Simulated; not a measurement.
## Ti$_{2}$C: vibrational free energy, entropy and heat capacity

The calculation used an electronic-structure code, DFT PBE, scalar-relativistic, plane waves, PAW. Cutoff 420 eV, 12×10×6 k-points (Γ-centred), Fermi-Dirac smearing of 0.15 eV. No spin polarisation. Phonons by linear response, acoustic sum rule imposed.

Equilibrium structure at this level:
```cif
data_structure
_symmetry_space_group_name_H-M 'P 1'
_symmetry_Int_Tables_number 1
_cell_length_a 3.0764
_cell_length_b 4.2783
_cell_length_c 6.0629
_cell_angle_alpha 90.000
_cell_angle_beta 90.000
_cell_angle_gamma 90.000
_cell_volume 79.80
loop_
_atom_site_label
_atom_site_type_symbol
_atom_site_fract_x
_atom_site_fract_y
_atom_site_fract_z
_atom_site_occupancy
Ti1 Ti 0.00000 0.50000 0.63168 1
Ti2 Ti 0.00000 0.50000 0.10757 1
Ti3 Ti 0.50000 0.00000 0.36832 1
Ti4 Ti 0.50000 0.00000 0.89243 1
C1 C 0.50000 0.50000 0.86313 1
C2 C 0.00000 0.00000 0.13687 1
```

It was reached by relaxing an invented guess, and it needn't be the stable form of this composition. In a metal, frequencies and elastic constants depend on the k mesh and the smearing, soft modes and shear constants most. The q mesh is coarse, so values between its points are rough.

Force constants from linear response on a 2×2×1 q mesh, interpolated to a fine mesh.

Phonon density of states, in bins of 10 cm⁻¹:
```
bin centre (cm⁻¹)  share of modes (%)
                5                 0.0
               15                 0.0
               25                 0.0
               35                 0.0
               45                 0.1
               55                 0.1
               65                 0.2
               75                 0.2
               85                 0.4
               95                 0.6
              105                 0.8
              115                 0.9
              125                 1.2
              135                 1.6
              145                 2.2
              155                 2.5
              165                 2.5
              175                 2.4
              185                 2.6
              195                 3.8
              205                 4.5
              215                 2.6
              225                 3.1
              235                 3.4
              245                 2.5
              255                 4.3
              265                 2.9
              275                 2.3
              285                 2.0
              295                 3.6
              305                 2.2
              315                 3.2
              325                 2.8
              335                 1.9
              345                 2.6
              355                 0.5
              365                 0.0
              375                 0.0
              385                 0.0
              395                 0.0
              405                 0.0
              415                 0.0
              425                 0.0
              435                 0.0
              445                 0.0
              455                 0.0
              465                 0.0
              475                 0.0
              485                 0.0
              495                 0.0
              505                 0.0
              515                 0.0
              525                 0.0
              535                 0.3
              545                 1.0
              555                 3.1
              565                 6.2
              575                 0.5
              585                 0.0
              595                 4.7
              605                 5.9
              615                 1.7
              625                 3.6
              635                 3.8
              645                 2.4
```

Question: How much zero-point energy does an atom carry?

Answer: 65.8 meV.

Question: How large are the vibrational entropy and heat capacity at 300 K?

Answer: S = 2.23 k_B and C_V = 2.32 k_B per atom, 77 % of the Dulong–Petit value.

Question: Tabulate them against temperature.

Answer:
| T (K) | F_vib (meV/atom) | S (k_B/atom) | C_V (k_B/atom) |
| --- | --- | --- | --- |
| 100 | 64.8 | 0.43 | 0.90 |
| 200 | 57.0 | 1.38 | 1.84 |
| 300 | 41.3 | 2.23 | 2.32 |
| 400 | 19.0 | 2.93 | 2.57 |
| 500 | -8.9 | 3.52 | 2.71 |
| 600 | -41.4 | 4.02 | 2.79 |
| 700 | -78.0 | 4.46 | 2.84 |
| 800 | -118.1 | 4.84 | 2.88 |
| 900 | -161.3 | 5.18 | 2.90 |
| 1000 | -207.3 | 5.49 | 2.92 |

Timing: the PBE phonon run behind this took 7.1 min of wall time on 4 threads of Arm Neoverse V2, with a peak memory of 1.8 GiB. The command was `dft run input.yaml --threads 4 --pin off --max-ram 8192MiB --backend cpu --events-out ev --progress --plain --runs-dir out`. The host was shared, and the program was a development build.
